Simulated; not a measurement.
# Ti2TlHgO6, a cell with a point defect

```
O Ti Hg Tl
1.0
     2.67539    4.66516   -0.01768
    -2.71134    4.68591   -0.00079
    -2.71361    1.55989    4.56065
O Ti Hg Tl
6 2 1 1
Direct
  0.63796 0.12258 0.72110
  0.29266 0.81959 0.84017
  0.85619 0.45098 0.73592
  0.70655 0.06798 0.26596
  0.35270 0.87497 0.25475
  0.21924 0.45900 0.30232
  0.97031 0.00628 0.01368
  0.47657 0.02073 0.48438
  0.25475 0.48888 0.76777
  0.73232 0.49791 0.27309
```

Level: PBE, with U_eff = 6.97 eV on atom 7 d, U_eff = 6.97 eV on atom 8 d (all-electron-ortho-atomic projectors), collinear spin; 420 eV; 4×5×4 (shifted by 0, 0.5, 0.5 steps) mesh; fermi-dirac occupations (width 0.1 eV); the program, fixed geometry.

The state carries no moments; the state need not be the lowest.

(1) What happens at the Fermi level?

(2) Where is the largest force?

(3) What does the stress say?

(4) Which element gives electrons and which takes them?

Origin: a cell with a point defect, so it need not be a known compound. Caveats: an odd electron count with no moments left, so an order that this cell can't hold may lie lower; the k mesh is coarse if the cell is a metal; atoms or cell far from equilibrium.

## Answers

(1) It is a metal, with about 2.3 states/eV a cell as the mean within 0.25 eV of the Fermi level, mostly Tl s (40 %) and O p (36 %).

(2) The largest is on O5: 4.82 eV/Å, components (-4.81, 0.20, 0.33). It makes 173° with the line to a nearest neighbour, Tl10 at 1.99 Å, pointing away from it.

(3) The pressure is 21.2 GPa (compression positive), so with the atoms held at these fractions the cell would first expand; the forces are large, so a full relaxation may end otherwise. The principal stresses 15.9, 19.3, 28.5 GPa differ, so its shape would change too.

(4) Bader charges in e: Ti +2.41 to +2.45, Tl +1.14, Hg +0.99, O -1.19 to -1.13. In the mean Ti gives up most and O takes most.

Cost: the run behind this (10 atoms in its input) took 1.9 min on 2 threads (processor not recorded). The program was a development build.
